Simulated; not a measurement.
## Band structure of CrAs

```yaml
crystal:
  lattice:
    - [0.00000, 2.82192, 2.82192]
    - [2.82192, 0.00000, 2.82192]
    - [2.82192, 2.82192, 0.00000]
  atoms:
    - { symbol: Cr, position: [0.00000, 0.00000, 0.00000] }
    - { symbol: As, position: [0.25000, 0.25000, 0.25000] }
```

Atoms are numbered in the order listed.

The structure comes from a relaxation in the same program, started in the zincblende type, and has space group F-43m. Whether it is a known phase or the ground state wasn't checked.

Other magnetic orders may lie lower; this is the state that the run reached.

Theory: DFT, PBE, all-electron LAPW, scalar-relativistic.

Numerical set-up: a Γ-centred 10×10×10 k mesh, Fermi–Dirac smearing of 0.05 eV, basis error target 0.25 meV/atom, spin-polarised from start moments Cr1 3 μB, ending with a cell moment of 3.00 μB.

Points in fractions of the reciprocal vectors of this cell: Γ (0, 0, 0), X (-0.5, -0.5, 0), U (-0.375, -0.375, 0.25), K (-0.375, 0, 0.375), L (0, 0, 0.5), W (-0.5, -0.25, 0.25). The path joins them by straight lines in the order Γ–X–U–K–Γ–L–W–X; legs that retrace an earlier one aren't tabulated. Energies are in eV from the Fermi level.

Q: List the spin-up levels at U between -5 and 3.5 eV.

A: -4.01, -2.92, -2.39, -1.68, -1.30, -0.82, -0.26, 0.58.

Q: List the spin-down levels at K between -5 and 3.5 eV.

A: -3.52, -2.67, -1.61, 0.44, 1.49, 1.55, 2.35, 2.59.

Q: List the spin-up levels at K between -5 and 3.5 eV.

A: -4.01, -2.92, -2.39, -1.68, -1.30, -0.82, -0.26, 0.58.

Q: What is the band gap?

A: none: bands cross the Fermi level, a metal.

Cost: the run behind this (2 atoms in its input) took 74 s (wall time) on one thread (processor not recorded). Command: `dft run input.yaml --threads 1 --pin off --max-ram 3072MiB --backend cpu --events-out ev --progress --plain --runs-dir out`. The program was a development build.
